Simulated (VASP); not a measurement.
Mg$_{2}$Sn in VASP 6.6.1, relaxation

INCAR

```
NBANDS = 16
NELM = 60
ENCUT = 600
AMIX = 1.5
SIGMA = 0.02
IMIX = 1
ISMEAR = -1
LCHARG = .FALSE.
LASPH = .TRUE.
BMIX = 0.0001
NSW = 30
LWAVE = .FALSE.
PREC = Accurate
LREAL = .FALSE.
ISIF = 3
GGA = PE
EDIFFG = -5E-3
EDIFF = 1E-7
IBRION = 2
```

KPOINTS

```
KPOINTS created by Atomic Simulation Environment
0
Gamma
6 6 6
0 0 0
```

POSCAR

```
Sn Mg
 1.0000000000000000
     0.0000000000000000    3.2922359870000002    3.2922359870000002
     3.2922359870000002    0.0000000000000000    3.2922359870000002
     3.2922359870000002    3.2922359870000002    0.0000000000000000
 Sn  Mg
   1   2
Cartesian
  0.0000000000000000  0.0000000000000000  0.0000000000000000
  1.6461179935000001  1.6461179935000001  1.6461179935000001
  4.9383539805000005  4.9383539805000005  4.9383539805000005
```

The recommended PBE PAW datasets give the neutral cell 18 valence electrons.

Command

```
mpirun -np 1 vasp_std
```

OSZICAR

```
N       E                     dE             d eps       ncg     rms          rms(c)
DAV:   1     0.100806117201E+03    0.10081E+03   -0.89644E+03   520   0.133E+03
DAV:   2     0.110153137931E+01   -0.99705E+02   -0.96745E+02   520   0.334E+02
DAV:   3    -0.736677185896E+01   -0.84683E+01   -0.84393E+01   680   0.792E+01
DAV:   4    -0.757910729020E+01   -0.21234E+00   -0.21231E+00   584   0.134E+01
DAV:   5    -0.758860920753E+01   -0.95019E-02   -0.95018E-02   784   0.260E+00    0.345E+00
DAV:   6    -0.798839046479E+01   -0.39978E+00   -0.44580E+00   624   0.900E+00    0.330E+00
DAV:   7    -0.995697115057E+01   -0.19686E+01   -0.16128E+01   600   0.343E+01    0.486E+00
DAV:   8    -0.183272007354E+02   -0.83702E+01   -0.77653E+01   600   0.793E+01    0.946E+00
DAV:   9    -0.595228976214E+02   -0.41196E+02   -0.34704E+02   584   0.331E+02    0.190E+01
DAV:  10    -0.377645051992E+03   -0.31812E+03   -0.29637E+03   776   0.296E+02    0.879E+01
...
DAV:  52    -0.994775167929E+04   -0.19879E+01   -0.78861E+04   768   0.130E+03    0.844E+03
DAV:  53    -0.988153816277E+04    0.66214E+02   -0.76680E+04   944   0.538E+02    0.834E+03
DAV:  54    -0.988411210470E+04   -0.25739E+01   -0.78145E+04   768   0.128E+03    0.830E+03
DAV:  55    -0.987799629763E+04    0.61158E+01   -0.76907E+04   952   0.529E+02    0.849E+03
DAV:  56    -0.993350792938E+04   -0.55512E+02   -0.79000E+04   768   0.131E+03    0.859E+03
DAV:  57    -0.987453716902E+04    0.58971E+02   -0.76082E+04   952   0.531E+02    0.844E+03
DAV:  58    -0.989661649035E+04   -0.22079E+02   -0.78504E+04   768   0.129E+03    0.835E+03
DAV:  59    -0.984437032259E+04    0.52246E+02   -0.77114E+04   944   0.522E+02    0.818E+03
DAV:  60    -0.983495252734E+04    0.94178E+01   -0.78416E+04   784   0.127E+03
   1 F= -.98349525E+04 E0= -.98349488E+04  d E =-.983495E+04
```

Standard output (part)

```
POSCAR found type information on POSCAR SnMg
 POSCAR found :  2 types and       3 ions
 LDA part: xc-table for (Slater+PW92), standard interpolation
 POSCAR, INCAR and KPOINTS ok, starting setup
 WAVECAR not read
 entering main loop
|     The electronic self-consistency was not achieved in the given           |
|     number of steps (NELM). The forces and other quantities evaluated       |
|     might not be reliable so examine the results carefully. If you find     |
|     spurious results, we suggest increasing NELM, if you were close to      |
|     convergence or switching to a different ALGO or adjusting the           |
|     density mixing parameters otherwise.                                    |
 curvature:   0.00 expect dE= 0.000E+00 dE for cont linesearch  0.000E+00
 search vector abs. value=  0.424E+04
 bond charge predicted
|     EEEEEEE  RRRRRR   RRRRRR   OOOOOOO  RRRRRR      ###     ###     ###     |
|     E        R     R  R     R  O     O  R     R     ###     ###     ###     |
|     E        R     R  R     R  O     O  R     R     ###     ###     ###     |
|     EEEEE    RRRRRR   RRRRRR   O     O  RRRRRR       #       #       #      |
|     E        R    R   R    R   O     O  R    R      ###     ###     ###     |
|     EEEEEEE  R     R  R     R  OOOOOOO  R     R     ###     ###     ###     |
|     Orbital orthonormalization failed in the inversion of matrix            |
|     LAPACK: Routine ZPOTRF failed! kpoint: 1 spin: 1                        |
...
```

VASP stopped with an error.

Why shouldn't this run be trusted?

Mixing far too strong. VASP stopped with an error.

The VASP run behind this (3 atoms in its input) lasted 2.5 min of wall time on one MPI rank of Intel Xeon Platinum 8488C. The host was shared with other jobs, which can slow a run.
